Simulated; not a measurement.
This input for GdNi3 in the AuCu3-type structure was spoiled on purpose:

```yaml
crystal:
  lattice:
    - [3.8775137746, 0.0, 0.0]
    - [0.0, 3.8775137746, 0.0]
    - [0.0, 0.0, 3.8775137746]
  atoms:
    - { symbol: Gd, position: [0.0, 0.0, 0.0], spin: 7.0 }
    - { symbol: Ni, position: [0.0, 0.5, 0.5], spin: 0.8 }
    - { symbol: Ni, position: [0.5, 0.5, 0.0], spin: 0.8 }
    - { symbol: Ni, position: [0.5, 0.0, 0.5], spin: 0.8 }
basis:
  ecutwfc: 420
  ecutrho_ratio: 4
kpoints:
  mp_grid: { grid: [8, 8, 8] }
  KSPACING: 400
hamiltonian:
  xc: pbe
scf:
  occupations: { method: gaussian, width: 0.05 }
  max_iter: 60
output:
  forces: true
  stress: true
magnetization:
  spin_polarized: true
```

Launched as:
```sh
dft run input.yaml --threads 2 --pin off --max-ram 2662MiB --backend cpu --events-out ev --progress --plain --runs-dir out
```

Question: What is wrong with it?

Answer: A keyword of another program. Against the sound input: kpoints.KSPACING: 400 (the cap on iterations is only a precaution).

What the program printed:

```
Error: YAML parse error: error: line 16 column 3: unknown field `KSPACING`, expected one of mp_grid, list, band_path, initial_grid, further_shifts
  --> <input>:16:3
   |
```

The input was refused before any iteration. It ran for 0.02 s on 2 threads of Arm Neoverse V2 (shared host), peak memory 0.021 GiB. The run before the change (PBE, 420 eV, 8×8×8 mesh) gave:

| run | P (GPa) | gap on the mesh (eV) | cell moment (μB) | largest force component (eV/Å) |
| --- | --- | --- | --- | --- |
| sound | 0.0 | metal | 7.36 | 0.000 |

The two runs also differ in their start: the sound one had the moments 7.56, 0.14, 0.14, 0.14 μB typed, and went on from the state of an earlier run.

This is a trial structure; measured cells of the compound in the Crystallography Open Database are in space group R-3m.

Of that run: Without a U the 4f levels of Gd lie too near the Fermi level, so their share of the states there, and what hangs on it, is overstated. The run wasn't fully tested for a lower electronic state.
